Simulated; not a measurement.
ZnSnN2 as one 8-atom ordering (Pmc2_1) on the wurtzite lattice at its r2SCAN geometry, run at 2 levels of theory. Values at 0 K without nuclear motion; spin polarisation is off, and the phase may be a hypothetical one.

The r2SCAN input:
```yaml
crystal:
  lattice:
    - [3.3752452019, 0.0, 0.0]
    - [0.0, 5.8213987119, 0.0]
    - [0.0, 0.0, 5.4717000804]
  atoms:
    - { symbol: Zn, position: [0.0, 0.3321901761, 0.0016935857] }
    - { symbol: Sn, position: [0.5, 0.8276750528, 0.0001901542] }
    - { symbol: Sn, position: [0.5, 0.1723249472, 0.5001901542] }
    - { symbol: Zn, position: [0.0, 0.6678098239, 0.5016935857] }
    - { symbol: "N", position: [0.0, 0.3388203188, 0.6268511289] }
    - { symbol: "N", position: [0.5, 0.8341375547, 0.6212651312] }
    - { symbol: "N", position: [0.5, 0.1658624453, 0.1212651312] }
    - { symbol: "N", position: [0.0, 0.6611796812, 0.1268511289] }
kpoints:
  mp_grid: { grid: [8, 4, 6] }
  band_path:
    path:
      - [0.0, 0.0, 0.0]
      - [0.5, 0.0, 0.0]
      - [0.5, 0.5, 0.0]
      - [0.0, 0.5, 0.0]
      - [0.0, 0.0, 0.5]
      - [0.5, 0.0, 0.5]
      - [0.5, 0.5, 0.5]
      - [0.0, 0.5, 0.5]
    npoints: 1
hamiltonian:
  xc: r2scan
scf:
  occupations: { method: fixed }
  n_extra_bands: 6
output:
  forces: true
  stress: true
  eigenvalues: true
  write_density: true
  write_potential: true
  elf: true
  volumetric_format: npy
```

Main results, then, where recorded, the levels near the gap in eV from the Fermi energy (columns number the bands from 0), one row a point of the path (Γ, X, S, Y, Z, U, R, T):
```
Crystal: 8 atoms, lattice volume = 107.512 Å³
Symmetry: 4 space group operations
Space group: Pmc21 (ITA 26)
```
```
Basis set: ecut = 500 eV, 2747 PW (Γ)
Bands: 42, of which v1, the nominal top of the filled ones, is band 36 counted from 1 (35 counted from 0)
k-points: 60 of 192 (time reversal used)
Free energy (F): -20268.573013 eV
Fermi energy:    9.657123 eV
--- Forces (eV/Å), atoms counted from 1 ---
  atom   1  Zn      0.00000      0.00029    -0.00220
  atom   2  Sn      0.00000    -0.00029      0.00111
  atom   3  Sn      0.00000      0.00029      0.00111
  atom   4  Zn      0.00000    -0.00029    -0.00220
  atom   5  N       0.00000      0.00036      0.00348
  atom   6  N       0.00000      0.00089    -0.00238
  atom   7  N       0.00000    -0.00089    -0.00238
  atom   8  N       0.00000    -0.00036      0.00348
--- Stress (GPa, compression-positive) ---
       -0.021928       0.000000       0.000000
        0.000000       0.024805       0.000000
        0.000000       0.000000       0.050904
  P = ⅓ Tr σ = 0.0179 GPa (0.179 kbar)
```
```tsv
band_32	band_33	band_34	band_35	band_36	band_37	band_38
-0.470	-0.096	-0.021	0.000	0.473	3.021	4.755
-2.272	-2.191	-1.646	-1.349	4.527	5.248	5.464
-2.272	-1.630	-1.340	-0.702	3.799	4.557	4.965
-0.843	-0.615	-0.512	-0.278	2.687	2.994	5.166
-0.478	-0.478	-0.398	-0.398	2.751	2.751	3.991
-2.181	-2.181	-1.145	-1.145	4.714	4.714	5.326
-1.671	-1.671	-1.254	-1.254	3.601	3.601	4.147
-1.650	-1.650	-0.753	-0.753	3.587	3.587	4.487
```

The r2SCAN gap is direct at Γ: 0.47 eV.

Question: Another run on the same cell gave
```
Basis set: ecut = 420 eV, 2135 PW (Γ)
Bands: 42, of which v1, the nominal top of the filled ones, is band 36 counted from 1 (35 counted from 0)
k-points: 27 of 64 (time reversal used)
hybrid outer 1: dexx = +4.374e-2 eV, tail = 1.73e-4 eV
hybrid outer 2: dexx = +2.640e-6 eV, tail = 5.47e-8 eV, Δε = 4.30e-3 eV, ΔF = 6.04e-3 eV/Å
hybrid outer 3: dexx = +2.277e-9 eV, tail = 4.61e-10 eV, Δε = 8.61e-5 eV, ΔF = 6.31e-5 eV/Å
Free energy (F): -20229.755102 eV
Fermi energy:    9.062159 eV
--- Forces (eV/Å), atoms counted from 1 ---
  atom   1  Zn      0.00000    -0.00504      0.00478
  atom   2  Sn      0.00000      0.02447      0.02423
  atom   3  Sn      0.00000    -0.02447      0.02423
  atom   4  Zn      0.00000      0.00504      0.00478
  atom   5  N       0.00000    -0.25392    -0.17750
  atom   6  N       0.00000      0.23619      0.14849
  atom   7  N       0.00000    -0.23619      0.14849
  atom   8  N       0.00000      0.25392    -0.17750
--- Stress (GPa, compression-positive) ---
       -0.357954       0.000000       0.000000
        0.000000      -0.498323       0.000000
        0.000000       0.000000      -0.811192
  P = ⅓ Tr σ = -0.5558 GPa (-5.558 kbar)
```
```tsv
band_32	band_33	band_34	band_35	band_36	band_37	band_38
-0.571	-0.072	-0.020	0.000	1.299	3.926	5.551
-2.323	-2.251	-1.819	-1.490	5.551	6.027	6.350
-2.349	-1.775	-1.341	-0.775	4.754	5.373	5.784
-0.826	-0.671	-0.542	-0.363	3.570	3.880	6.005
-0.503	-0.503	-0.462	-0.462	3.646	3.646	4.794
-2.198	-2.198	-1.241	-1.241	5.633	5.633	6.179
-1.783	-1.783	-1.382	-1.382	4.436	4.436	4.949
-1.780	-1.780	-0.866	-0.866	4.526	4.526	5.338
```
Which level of theory and mesh gave it?

Answer: It is HSE06, judged by the exchange loop and the size of the gap (a near hybrid could fit too), on 4×4×4; the blocks that differ from the first input, but for the band path:
```yaml
kpoints:
  mp_grid: { grid: [4, 4, 4] }
hamiltonian:
  xc: hse06
```
With HSE06 the gap is 1.30 eV and direct, at Γ. The mean pressure at these positions is -0.6 GPa, compression counted positive. The stress of a hybrid is loosely converged here.

The hybrids run on coarser meshes, which limits their stresses and small splittings of levels.

Totals of different functionals can't be compared.

Spin-orbit coupling is left out, which matters wherever the heavy atoms make up the band edges.

The meshes of the hybrids are coarse, so their gaps aren't converged to the digits shown.

Timing: 5 timed runs behind this (inputs of 8 atoms) took 20 to 70 s of wall time each (median 50 s), on 2 threads of AMD EPYC 7R13 (Zen 3), plus one NVIDIA H100 GPU for one of the runs. Of these: r2SCAN single point, 28 s on 2 threads; HSE06 single point, 50 s on one NVIDIA H100 GPU, with 2 threads; r2SCAN relaxation, 61 s on 2 threads. Launch command of the longest: `dft run input.yaml --threads 2 --pin off --max-ram 18432MiB --backend cpu --events-out ev --progress --plain --runs-dir out`. This isn't a like-for-like benchmark. The hosts were shared with other jobs. The program was a development build.
